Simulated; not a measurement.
Relaxing AuCu3-type ThIn3

The computed numbers are results of HSE06, scalar-relativistic (no spin polarisation) in a plane-wave PAW code at 420 eV, 4×4×4 k-mesh, Gaussian smearing of 0.05 eV. The datasets are the program's generated set soft_2.

The start was a prototype's sites filled with these elements; the Crystallography Open Database holds the compound in this structure.

The first cell:

```yaml
crystal:
  lattice:
    - [5.08889, 0.00000, 0.00000]
    - [0.00000, 5.08889, 0.00000]
    - [0.00000, 0.00000, 5.08889]
  atoms:
    - { symbol: Th, position: [0.00000, 0.00000, 0.00000] }
    - { symbol: In, position: [0.00000, 0.50000, 0.50000] }
    - { symbol: In, position: [0.50000, 0.50000, 0.00000] }
    - { symbol: In, position: [0.50000, 0.00000, 0.50000] }
```

The runs in order:

| run | level | k-mesh | kind | V (Å³/atom) | P (GPa) | E − E(final) (meV/atom) | gap on the mesh (eV) |
| --- | --- | --- | --- | --- | --- | --- | --- |
| 1 | PBE | 4×4×4 | fixed cell | 32.95 | -8.1 | – | metal |
| 2 | PBE | 4×4×4 | fixed cell | 31.30 | -7.0 | – | metal |
| 3 | PBE | 4×4×4 | fixed cell | 29.73 | -5.5 | – | metal |
| 4 | PBE | 4×4×4 | fixed cell | 28.83 | -4.3 | – | metal |
| 5 | HSE06 | 4×4×4 | fixed cell | 28.83 | -5.7 | 0.0 | metal |

At this volume the pressure is -5.7 GPa, so the search was stopped short, and this level's equilibrium lies at a smaller volume.

The final structure (symmetry read at 0.01 Å). The structure is cubic, space group Pm-3m (No. 221). Conventional cell: a = 4.867 Å, b = 4.867 Å, c = 4.867 Å, α = 90.00°, β = 90.00°, γ = 90.00°. Th (site symmetry m-3m) has 12 In at 3.44 Å as nearest neighbours. In (site symmetry 4/mmm) has 4 Th at 3.44 Å and 8 In at 3.44 Å as nearest neighbours. (Neighbours are counted to 15 % beyond the shortest distance.)

- At the final geometry the gap, band path included, is zero (metallic).
- The runs in the table took roughly 1.3 core-minutes.

**What lies behind the numbers.**

The calculation's cell holds 51 valence electrons, an odd number. Without magnetic order each band takes two, so one stays part-filled and the crystal must be a metal. (Only strong correlation, outside this picture, could make a Mott insulator of it.)

Scalar-relativistic only: spin–orbit splittings of the heavy atoms' levels are missing. Pressures of hybrids are less tightly converged. For a metal under a hybrid functional this mesh is coarse.
